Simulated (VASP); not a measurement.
A run of VASP 6.6.1:

File INCAR:

```
  ALGO = Normal
  EDIFF = 1E-6
  ENCUT = 520
  GGA = PE
  ISIF = 2
  ISMEAR = -1
  LASPH = T
  LCHARG = F
  LMAXMIX = 4
  LREAL = F
  LWAVE = F
  NBANDS = 18
  NELM = 80
  PREC = Accurate
  SIGMA = 0.05
```

File KPOINTS:

```
k-points
0
Gamma
  8 8 8
```

POSCAR

```
Te2Pt
1.0
    2.0533070300      1.1854773700      6.2079204800
   -2.0533070300      1.1854773700      6.2079204800
    0.0000000000     -2.3709547300      6.2079204800
Pt Te
1 2
Direct
    0.0000000000      0.0000000000      0.0000000000
    0.2520000000      0.2520000000      0.2520000000
    0.7480000000      0.7480000000      0.7480000000
```

Contents of KPOINTS_OPT:

```
path GLB1,BZGX,QFP1Z,LP
20
line-mode
reciprocal
 0.0000000000  0.0000000000  0.0000000000  G
 0.5000000000  0.0000000000  0.0000000000  L

 0.5000000000  0.0000000000  0.0000000000  L
 0.5000000000  0.1909776757 -0.1909776757  B1

 0.8090223243  0.5000000000  0.1909776757  B
 0.5000000000  0.5000000000  0.5000000000  Z

 0.5000000000  0.5000000000  0.5000000000  Z
 0.0000000000  0.0000000000  0.0000000000  G

 0.0000000000  0.0000000000  0.0000000000  G
 0.3454888378  0.0000000000 -0.3454888378  X

 0.6545111622  0.3454888378  0.0000000000  Q
 0.5000000000  0.5000000000  0.0000000000  F

 0.5000000000  0.5000000000  0.0000000000  F
 0.6545111622  0.6545111622  0.1909776757  P1

 0.6545111622  0.6545111622  0.1909776757  P1
 0.5000000000  0.5000000000  0.5000000000  Z

 0.5000000000  0.0000000000  0.0000000000  L
 0.8090223243  0.3454888378  0.3454888378  P
```

Potentials or basis: VASP PAW PBE potentials, release 64 (Pt, Te).

The run is started by

```bash
$ cat potpaw_PBE.64/Pt/POTCAR potpaw_PBE.64/Te/POTCAR > POTCAR
$ mpirun -np 1 vasp_std > vasp.out
```

Hardware: 1 thread of Intel(R) Xeon(R) Platinum 8259CL CPU @ 2.50GHz (Skylake/Cascade Lake) (shared host).

Q: Estimate the wall time of this run.

A: Wall time 9.4 min on 1 thread of Intel(R) Xeon(R) Platinum 8259CL CPU @ 2.50GHz (Skylake/Cascade Lake), with other jobs on the host, peak memory 0.4 GiB. Counts: scf iterations 40, k points 65.
